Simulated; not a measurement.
Method: DFT PBE, scalar-relativistic, plane waves, PAW. Settings: cutoff 420 eV, Γ-centred meshes spaced at most about 0.3 Å⁻¹, and about 0.25 Å⁻¹ or finer for metals (2π included), Gaussian smearing. No spin polarisation.

Each guess is relaxed in cell and atoms at zero pressure, on a coarse mesh first where it starts far from rest and then on a converged one. The steps can't lower the symmetry of the start, but it can rise. Energies are static (0 K, no zero-point motion).

Two unrelaxed guesses for Li2Hf2O:

A.

```
Li Hf O
1.0
     3.85354    0.00000    0.00000
     0.00000    3.85354    0.00000
     0.00000    0.00000    5.22721
Li Hf O
2 2 1
Direct
  0.50000 0.50000 0.24000
  0.50000 0.50000 0.76000
  0.00000 0.50000 0.50000
  0.50000 0.00000 0.50000
  0.00000 0.00000 0.00000
```

B.

```
Li Hf O
1.0
     2.61841   -2.79400    0.00000
     2.61841    2.79400    0.00000
     0.00000    0.00000    5.05836
Li Hf O
2 2 1
Direct
  0.00000 0.00000 0.00000
  0.50000 0.50000 0.00000
  0.27424 0.72576 0.50000
  0.72576 0.27424 0.50000
  0.00000 0.00000 0.50000
```

Task: Do they relax into the same structure? If not, which is lower?

Result: No. B ends lower, by 1.06 eV/atom. A: P4/mmm at 15.5 Å³/atom → P4/mmm at 20.7 Å³/atom; B: Cmmm at 14.8 Å³/atom → Cmmm at 18.9 Å³/atom. Counting Hf or Li atoms around O (for each partner element, those within 1.25 times its shortest distance or 1.15 times the sum of covalent radii, where it is the nearest in units of that sum or under 1.3; the shortest distance is added where it is long for a bond), the end of A has O 8 from 2.9 Å and the end of B has O 4. End of A. Conventional cell: a = 3.760 Å, c = 7.322 Å. Li has 1 Li at 2.18 Å, 4 O at 2.87 Å and 4 Hf at 3.18 Å; Hf is surrounded by 4 Hf at 2.66 Å, 4 Li at 3.18 Å and 4 Hf at 3.76 Å; O has 8 Li at 2.87 Å (long contacts). End of B. Conventional cell: a = 5.450 Å, b = 10.100 Å, c = 3.433 Å. Li on its first site has 2 O at 1.72 Å, 4 Hf at 2.69 Å and 2 Li at 2.72 Å; Hf is surrounded by 1 O at 2.07 Å, 2 Li at 2.69 Å, 2 Hf at 2.87 Å, 2 Hf at 3.43 Å and 2 Li at 3.44 Å; O is surrounded by 2 Li at 1.72 Å and 2 Hf at 2.07 Å; 1 more site not described.

Ends held by symmetry can be saddle points. Neither end is the lowest form computed: that has space group Cmmm (No. 65) and lies 296 meV/atom below the better end. These runs have no spin–orbit coupling, which can matter for Hf. Some candidate types were left out of the draw beforehand, so a known form may be missing.
